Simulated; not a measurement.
The calculation used DFT PBE, scalar-relativistic, plane waves, PAW. All cells share a 420 eV cutoff and Γ-centred k meshes spaced at most about 0.3 Å⁻¹ (about 0.25 or finer for metals, 2π included). No spin polarisation in the final relaxations.

All energies are static (0 K, no zero-point motion).

Two forms of InGa3N4 were relaxed alike.

A.

Space group Pmmm (No. 47). a = 3.090 Å, b = 4.421 Å, c = 6.221 Å, α = 90.00°, β = 90.00°, γ = 90.00°
```tsv
atom	site	symmetry	x	y	z
In	1g	mmm	0.0000	0.5000	0.5000
Ga	1e	mmm	0.0000	0.5000	0.0000
Ga	2s	mm2	0.5000	0.0000	0.2399
N	1a	mmm	0.0000	0.0000	0.0000
N	2t	mm2	0.5000	0.5000	0.2289
N	1c	mmm	0.0000	0.0000	0.5000
```

B.

Space group P-43m (No. 215). a = 4.673 Å, b = 4.673 Å, c = 4.673 Å, α = 90.00°, β = 90.00°, γ = 90.00°
```json
{"atom": "In", "site": "1b", "symmetry": "-43m", "x": "0.5000", "y": "0.5000", "z": "0.5000"}
{"atom": "Ga", "site": "3d", "symmetry": "-42.m", "x": "0.5000", "y": "0.0000", "z": "0.0000"}
{"atom": "N", "site": "4e", "symmetry": ".3m", "x": "0.7642", "y": "0.2358", "z": "0.7642"}
```

Question: Which would you expect to be lower, and how large is the difference?

Answer: B is lower, by 0.42 eV/atom. A has In and Ga ordered on rock salt sites, space group Pmmm (No. 47), 10.6 Å³/atom and no gap on its mesh; B has In and Ga ordered on zinc blende sites, space group P-43m (No. 215), 12.8 Å³/atom and a gap of 0.84 eV. Counting N atoms around Ga and In (those within 1.25 times the shortest such distance or 1.15 times the sum of covalent radii), A has In 6, Ga 6 and B has In 4, Ga 4. The lower one is the more open, so pressure narrows the difference. In A, In is surrounded by 6 N at 2.21–2.29 Å; around Ga on a site of symmetry mmm lie 6 N at 2.10–2.21 Å; N on a site of symmetry mmm is surrounded by 6 Ga at 2.15–2.21 Å; 3 more sites not described. In B, In has 4 N at 2.14 Å; Ga is surrounded by 4 N at 1.99 Å; N is surrounded by 3 Ga at 1.99 Å and 1 In at 2.14 Å. Both come from invented guesses.

Kohn–Sham gaps at this level usually fall short of measured ones. The zero gap of Pmmm may come from the functional, which often closes small gaps. With atoms moved at random, P-43m came back. Other cells relaxed within their symmetry can be saddle points.

Cost: of two of the runs behind this (PBE cell relaxation; inputs of 8 atoms), the shorter needed 17 s of wall time and the longer 2.6 min, on one thread of Intel Xeon Platinum 8259CL (Skylake/Cascade Lake). Launch command: `dft run input.yaml --threads 1 --pin off --max-ram 2560MiB --backend cpu --events-out ev --progress --plain --runs-dir out`. The hosts were shared, so the times are rough. The program was a development build.
